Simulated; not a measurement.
# Ge started on a Si site in diamond Si, 64 atoms, charge +1

All numbers come from an electronic-structure code (PAW, plane waves, no spin–orbit coupling) at the single k point (¼, ¼, ¼) without its symmetry partners. The atoms were relaxed with PBEsol in a fixed cell; other functionals are single points on those atoms unless said otherwise. The valence top and gap of the host come from its small cell on a dense mesh, with the band extrema sought between the mesh points, lined up by the mean potential, PBEsol gap 0.46 eV, r²SCAN gap 0.76 eV. The charge correction uses an assumed dielectric constant of 11.7.

Cell: a = 10.866 Å, b = 10.866 Å, c = 10.866 Å, α = 90.00°, β = 90.00°, γ = 90.00°.

Nearest atoms after relaxation, from the placed atom (for vacancies from the middle of the vacant sites): Si at 2.38 Å, Si at 2.39 Å, Si at 2.39 Å, Si at 2.40 Å.

Chemical potentials μ are those of reference phases of the elements at zero temperature by the same functional (the usual solids, diamond for C, grey Sn, and the molecules H2, N2, O2, F2, Cl2, Br2 and S8).

```tsv
functional	E(defect) − E(host) − Σ nμ + q·E_VBM (eV)	monopole (eV)	alignment (eV)	formation energy at E_F = VBM (eV)	moment (μB)	wall time, shared host
PBEsol	0.25	0.16	0.00	0.41	0.7	8.3 s on NVIDIA H100 (relaxation)
r²SCAN	0.26	0.16	0.00	0.42	1.0	16 s on NVIDIA H100
```

(1) How does the monopole term follow by hand for this cubic cell?

r²SCAN one-electron levels near the gap (the ten most localised at most), from the host's valence top, not corrected for the charge's images:

| level (eV) | spin | filling | atoms sharing it | element of the atom with most weight |
| --- | --- | --- | --- | --- |
| -0.28 | up | 0.99 | 63.8 | spread |
| -0.27 | up | 0.99 | 63.8 | spread |
| -0.27 | down | 0.99 | 63.8 | spread |
| -0.19 | down | 0.03 | 63.8 | spread |

The charge may sit partly in a band of the host, at the cell's one k point and not at the band edge; then the formation energy is too high and the charge correction doesn't apply as it stands.

One k point and a cell of this size can leave errors of several tenths of an eV in such numbers.

Results:

(1) q²·α·e²/(4πε₀)/(2εL) with the Madelung constant α = 2.837 and e²/4πε₀ = 14.40 eV·Å: 1 × 2.837 × 14.40 / (2 × 11.7 × 10.866) = 0.16 eV.
